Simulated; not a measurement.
**SrAlGeH (P3m1) at 2 levels of theory**

One geometry, relaxed with PBE; plane waves with PAW potentials, scalar-relativistic. No spin polarisation. Gaps are the least over mesh and band path; pressure is positive in compression.

```cif
data_structure
_symmetry_space_group_name_H-M 'P3m1'
_symmetry_Int_Tables_number 156
_cell_length_a 4.2709
_cell_length_b 4.2709
_cell_length_c 4.9756
_cell_angle_alpha 90.000
_cell_angle_beta 90.000
_cell_angle_gamma 120.000
_cell_volume 78.60
loop_
_atom_site_label
_atom_site_type_symbol
_atom_site_symmetry_multiplicity
_atom_site_Wyckoff_symbol
_atom_site_fract_x
_atom_site_fract_y
_atom_site_fract_z
_atom_site_occupancy
Sr1 Sr 1 a 0.00000 0.00000 0.00213 1
Al1 Al 1 b 0.33333 0.66667 0.45834 1
Ge1 Ge 1 c 0.66667 0.33333 0.56175 1
H1 H 1 b 0.33333 0.66667 0.10698 1
```

```csv
level,cutoff (eV),k mesh,gap (eV),pressure (GPa)
PBE,420,6×6×6,0.72,0.0
```

**Question.** What comes out on the same cell with PBEsol?

**Answer.**
```csv
level,cutoff (eV),k mesh,gap (eV),pressure (GPa)
PBEsol,420,6×6×6,0.64,-2.1
```

The cell was relaxed from a distorted copy of a database structure.

Wall time of the runs with 4 atoms in the input, where recorded: PBE cell relaxation, 26 s; PBE single point, 75 s; PBEsol single point, 76 s. They ran on one thread of Intel Xeon at 2.7 GHz. This isn't a like-for-like benchmark. The hosts were shared with other jobs. The program was a development build.
